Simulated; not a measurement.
All numbers below come from an electronic-structure code, DFT PBE, scalar-relativistic, plane waves, PAW. All cells share a 420 eV cutoff and Γ-centred k meshes spaced at most about 0.3 Å⁻¹ (about 0.25 or finer for metals, 2π included). No spin polarisation.

Each guess is relaxed in cell and atoms at zero pressure, on a coarse mesh first where it starts far from rest and then on a converged one. The steps can't lower the symmetry of the start, but it can rise. Energies are static (0 K, no zero-point motion).

Two unrelaxed guesses for GeSb₄Se:

A.

```xyz
6
Lattice="6.4134 0.0000 0.0000 -3.2067 5.5542 0.0000 0.0000 0.0000 4.9857" Properties=species:S:1:pos:R:3 pbc="T T T"
Ge    3.2067    1.8514    0.0000
Sb    0.0000    3.7028    0.0000
Sb    0.0000    1.8662    2.4928
Sb    1.5905    4.6211    2.4928
Sb   -1.5905    4.6211    2.4928
Se    0.0000    0.0000    0.0000
```

B.

```xyz
6
Lattice="4.7013 0.0000 0.0000 0.0000 4.7013 0.0000 0.0000 0.0000 6.6566" Properties=species:S:1:pos:R:3 pbc="T T T"
Ge    0.0000    0.0000    0.0000
Sb    2.3506    0.0000    4.9646
Sb    0.0000    2.3506    1.6921
Sb    2.3506    0.0000    1.6921
Sb    0.0000    2.3506    4.9646
Se    2.3506    2.3506    3.3283
```

Question: Which guess leads to the lower structure, and by how much?

Answer: B ends lower, by 231 meV/atom. A: P-6m2 at 29.6 Å³/atom → P-6m2 at 28.8 Å³/atom; B: P4/mmm at 24.5 Å³/atom → P4/mmm at 29.3 Å³/atom. Counting Ge or Sb atoms around Se (for each partner element, those within 1.25 times its shortest distance or 1.15 times the sum of covalent radii, where it is the nearest in units of that sum or under 1.3; the shortest distance is added where it is long for a bond), the end of A has Se 9 from 3.2 Å and the end of B has Se 8 from 3.2 Å. The end of A holds Sb–Sb nets (shortest 2.97 Å); in the end of B the shortest Sb–Sb distance is 3.13 Å, near bonding range too. End of A. Conventional cell: a = 6.036 Å, c = 5.470 Å. Ge has 3 Sb at 3.49 Å and 3 Se at 3.49 Å; around Sb on a site of symmetry -6m2 lie 6 Sb at 3.26 Å, 3 Ge at 3.49 Å and 3 Se at 3.49 Å; around Se lie 6 Sb at 3.23 Å, 3 Ge at 3.49 Å and 3 Sb at 3.49 Å; 1 more site not described. End of B. Conventional cell: a = 4.431 Å, c = 8.968 Å. Ge is surrounded by 8 Sb at 3.09 Å; Sb has 2 Ge at 3.09 Å, 4 Sb at 3.13 Å and 2 Se at 3.22 Å; around Se lie 8 Sb at 3.22 Å.

Ends held by symmetry can be saddle points. Neither end is the lowest form computed: that has space group P6/mmm (No. 191) and lies 46 meV/atom below the better end. Even the lowest of the cells shown lies +0.28 eV/atom against the elements. These runs have no spin–orbit coupling, which can matter for Sb. Some types were kept out of the candidates beforehand, so the set may lack a known form.
